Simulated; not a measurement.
SnS2, CdCl2 type, relaxed with r2SCAN+rVV10: 4 runs in a plane-wave code, each a calculation of independent-particle optics. It is trigonal, R-3m (No. 166); a = 3.661 Å, c = 18.053 Å in the conventional setting, 23.29 Å³ an atom. Around Sn lie 6 S at 2.57 Å; around S lie 3 Sn at 2.57 Å. Computed, not measured; no magnetism was allowed, and whether the structure is a known phase isn't checked.

```xyz
3
Lattice="1.8307 1.0570 6.0176 -1.8307 1.0570 6.0176 0.0000 -2.1139 6.0176" Properties=species:S:1:pos:R:3 pbc="T T T"
Sn    0.0000    0.0000    0.0000
S     0.0000    0.0000    4.5554
S     0.0000    0.0000   13.4974
```

On meshes this coarse, single peaks can be features of the mesh. No local fields, no excitons; the zone sum runs over the cells of the mesh, and ε∞ includes the bands left out of the spectrum. Up to four peaks are listed, those above 15 % of the tallest and inside the complete range; the four can differ from row to row. Rows marked drawn have settings drawn at random (some not listed).

```csv
functional,k mesh,broadening (eV),scissors (eV),range (eV),settings,direct gap on the mesh before scissors (eV),ε∞ xx,ε∞ yy,ε∞ zz,complete up to (eV),tallest peaks of mean ε₂ (eV)
PBE,6×6×6,0.1,0.00,0–12,chosen,1.30,8.51,8.51,7.38,12.0,4.25 5.35 5.85 6.35
r2SCAN,6×6×6,0.1,0.00,0–12,chosen,1.60,7.51,7.51,6.58,12.0,4.65 5.90 6.30 6.85
r2SCAN,8×8×8,0.03,1.50,0–20,drawn,1.60,6.16,6.16,5.48,20.0,6.20 7.40 7.80 8.40
```

Task: Estimate from these rows what the further settings give.
```
functional  k mesh  broadening (eV)    scissors (eV)  range (eV)  settings
       PBE   6×6×6              0.1  0.88 (to HSE06)        0–12    chosen
```

Result:
```tsv
functional	k mesh	broadening (eV)	scissors (eV)	range (eV)	settings	direct gap on the mesh before scissors (eV)	ε∞ xx	ε∞ yy	ε∞ zz	complete up to (eV)	tallest peaks of mean ε₂ (eV)
PBE	6×6×6	0.1	0.88 (to HSE06)	0–12	chosen	1.30	7.39	7.39	6.48	12.0	5.10 6.25 6.70 7.25
```

The fundamental gap is indirect (1.10 eV with PBE on 6×6×6); the table holds the direct one.

Spin-orbit coupling is left out, which matters wherever the heavy atoms make up the band edges.

Run times: 4 timed runs behind this (inputs of 3 atoms) took 9.8 to 45 s of wall time each, on 4 threads of Arm Neoverse V2. Launch command: `dft run input.yaml --threads 4 --pin off --max-ram 3686MiB --backend cpu --events-out ev --progress --plain --runs-dir out`. The hosts were shared, so the times are rough. The program was a development build.
